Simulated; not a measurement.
The cell below belongs to a search over invented structures; it isn't taken from experiment.

Input and command of a plane-wave DFT calculation:

```yaml
crystal:
  lattice:
    - [6.5273115378, 0.0, 0.0]
    - [0.0, 6.5273115378, 0.0]
    - [0.0, 0.0, 6.5273115378]
  atoms:
    - { symbol: Al, position: [0.5, 0.5, 0.5] }
    - { symbol: In, position: [0.0, 0.5, 0.0] }
    - { symbol: In, position: [0.0, 0.0, 0.5] }
    - { symbol: In, position: [0.5, 0.0, 0.0] }
    - { symbol: Sb, position: [0.2590086758, 0.7409913242, 0.7409913242] }
    - { symbol: Sb, position: [0.2590086758, 0.2590086758, 0.2590086758] }
    - { symbol: Sb, position: [0.7409913242, 0.7409913242, 0.2590086758] }
    - { symbol: Sb, position: [0.7409913242, 0.2590086758, 0.7409913242] }
basis:
  ecutwfc: 420
kpoints:
  mp_grid: { grid: [6, 6, 6] }
hamiltonian:
  xc: pbe
scf:
  occupations: { method: fermi_dirac, width: 0.15 }
output:
  forces: true
  stress: true
  eigenvalues: true
relax:
  adjacent_minimum: "off"
  f_tol: 0.001
  max_steps: 60
  cell: { stress_tol: 0.01 }
```

```bash
dft run input.yaml --threads 1 --pin off --max-ram 2560MiB --backend cpu --events-out ev --progress --plain --runs-dir out
```

Processor: Intel(R) Xeon(R) Processor @ 2.50GHz (Skylake/Cascade Lake), 1 thread, on a host shared with other jobs.

Task: How long does it run, and how much memory does it take?

Result: About 4.3 min, peak memory 0.64 GiB. It solves 64 bands at 20 k points (after reduction by symmetry) with about 5449 plane waves (on the last cell), in 27 SCF iterations over 5 ionic steps.
